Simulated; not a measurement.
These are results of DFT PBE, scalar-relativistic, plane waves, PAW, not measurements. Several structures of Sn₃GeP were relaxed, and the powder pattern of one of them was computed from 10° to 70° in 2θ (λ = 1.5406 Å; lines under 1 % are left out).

Cu Kα1 powder pattern (kinematic, no thermal factors).
2θ (°) (relative intensity): 16.43 (23), 17.42 (2), 22.78 (38), 25.23 (9), 26.42 (100), 28.34 (42), 31.06 (13), 33.20 (5), 34.22 (6), 34.72 (13), 35.27 (12), 36.08 (5), 37.37 (5), 37.53 (24), 38.98 (7), 39.33 (9), 39.37 (32), 40.68 (33), 41.27 (9), 41.80 (22), 44.41 (4), 45.20 (2), 45.61 (8), 46.53 (20), 46.99 (4), 47.08 (6), 49.74 (3), 50.75 (14), 51.27 (14), 51.79 (9), 52.98 (4), 54.05 (6), 54.40 (2), 55.09 (1), 55.43 (6), 55.61 (6), 57.30 (6), 58.48 (1), 58.63 (3), 59.92 (3), 60.06 (3), 60.20 (5), 60.95 (1), 61.58 (1), 62.56 (5), 62.81 (3), 63.21 (9), 63.58 (4), 64.31 (1), 64.68 (3), 64.74 (4), 64.84 (1), 66.60 (1), 66.94 (4), 67.27 (5), 67.58 (2), 67.78 (10), 68.71 (1)

Task: Which structure gives it?
A.

```cif
data_structure
_symmetry_space_group_name_H-M 'P4/mmm'
_symmetry_Int_Tables_number 123
_cell_length_a 3.6236
_cell_length_b 3.6236
_cell_length_c 9.6524
_cell_angle_alpha 90.000
_cell_angle_beta 90.000
_cell_angle_gamma 90.000
_cell_volume 126.74
loop_
_atom_site_label
_atom_site_type_symbol
_atom_site_symmetry_multiplicity
_atom_site_Wyckoff_symbol
_atom_site_fract_x
_atom_site_fract_y
_atom_site_fract_z
_atom_site_occupancy
Sn1 Sn 2 h 0.50000 0.50000 0.78467 1
Sn2 Sn 1 a 0.00000 0.00000 0.00000 1
Ge1 Ge 1 b 0.00000 0.00000 0.50000 1
P1 P 1 d 0.50000 0.50000 0.50000 1
```

B.

```cif
data_structure
_symmetry_space_group_name_H-M 'R3m:H'
_symmetry_Int_Tables_number 160
_cell_length_a 3.5743
_cell_length_b 3.5743
_cell_length_c 33.5314
_cell_angle_alpha 90.000
_cell_angle_beta 90.000
_cell_angle_gamma 120.000
_cell_volume 371.00
loop_
_atom_site_label
_atom_site_type_symbol
_atom_site_symmetry_multiplicity
_atom_site_Wyckoff_symbol
_atom_site_fract_x
_atom_site_fract_y
_atom_site_fract_z
_atom_site_occupancy
Sn1 Sn 3 a 0.33333 0.66667 0.27929 1
Sn2 Sn 3 a 0.00000 0.00000 0.20074 1
Sn3 Sn 3 a 0.66667 0.33333 0.12388 1
Ge1 Ge 3 a 0.33333 0.66667 0.04998 1
P1 P 3 a 0.00000 0.00000 0.01278 1
```

C.

```cif
data_structure
_symmetry_space_group_name_H-M 'Cm'
_symmetry_Int_Tables_number 8
_cell_length_a 6.3418
_cell_length_b 8.6367
_cell_length_c 5.4342
_cell_angle_alpha 90.000
_cell_angle_beta 97.124
_cell_angle_gamma 90.000
_cell_volume 295.35
loop_
_atom_site_label
_atom_site_type_symbol
_atom_site_symmetry_multiplicity
_atom_site_Wyckoff_symbol
_atom_site_fract_x
_atom_site_fract_y
_atom_site_fract_z
_atom_site_occupancy
Sn1 Sn 4 b 0.66554 0.26706 0.35454 1
Sn2 Sn 2 a 0.70852 0.00000 0.00985 1
Ge1 Ge 2 a 0.32387 0.00000 0.68459 1
P1 P 2 a 0.12878 0.00000 0.03389 1
```

Result: C. Its strongest line, at 2θ = 26.42°, has d = λ/(2 sin θ) = 3.371 Å and is the (0 2 1) reflection of the conventional Cm cell with a = 6.342 Å, b = 8.637 Å, c = 5.434 Å, β = 97.1°. The others have their strongest lines at 30.8° (A); 31.8° (B).

The cells needn't be stable.
